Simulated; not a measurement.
A crystal relaxed with r2SCAN in a PAW code has space group P2 (No. 3) and a = 4.132 Å, b = 5.105 Å, c = 4.555 Å, β = 90.6°.

```csv
atom,site,x,y,z
Xx,1d,0.5000,0.6530,0.5000
Xx,1a,0.0000,0.8433,0.0000
Xx,1c,0.5000,0.3518,0.0000
Ge,1b,0.0000,0.1578,0.5000
O,2e,0.2349,0.8743,0.3260
O,2e,0.7343,0.6171,0.1721
O,2e,0.7634,0.1153,0.1560
O,2e,0.2810,0.3904,0.3232
```

The r2SCAN gap is direct at Γ: 5.21 eV. The HSE06 gap is direct at Γ: 6.40 eV. The PBE gap is direct at Γ: 4.40 eV. Meshes: r2SCAN 6×6×6, HSE06 4×4×4, PBE 6×6×6. r2SCAN's ε∞ is 3.6, 3.4 and 3.5 along x, y and z.

Q: Which element is Xx?
A. Si
B. Sn
C. Pb
D. C

A: A. Xx is Si: Si₃GeO₈ on the sites of monoclinic HfO2 (relaxed group P2). Around Si lie 6 O at 1.76–1.80 Å; around Si lie 6 O at 1.77–1.84 Å; around Si lie 6 O at 1.75–1.84 Å; around Ge lie 6 O at 1.85–1.92 Å; around O lie 2 Si at 1.76–1.77 Å and 1 Ge at 1.92 Å; around O lie 3 Si at 1.78–1.84 Å; around O lie 2 Si at 1.77–1.84 Å and 1 Ge at 1.85 Å; around O lie 2 Si at 1.75–1.80 Å and 1 Ge at 1.85 Å.

All values are calculated for a non-magnetic cell, which may be hypothetical.

The runs are scalar-relativistic, without spin-orbit coupling.

The meshes of the hybrids are coarse, so their gaps aren't converged to the digits shown.

For a response run the program warns that the ground state's bands aren't all converged, so ε∞ carries an extra error.

Timing: 7 timed runs behind this (inputs of 12 atoms) took 13 to 86 s of wall time each (median 58 s), on one NVIDIA H100 GPU, with 2 threads of AMD EPYC 7R13 (Zen 3). For example: PBE band structure, 13 s; r2SCAN single point, 15 s; r2SCAN relaxation, 27 s; PBE relaxation, 58 s; HSE06 single point, 66 s. Each time covers all that its run computed. The hosts were shared, and the program was a development build.
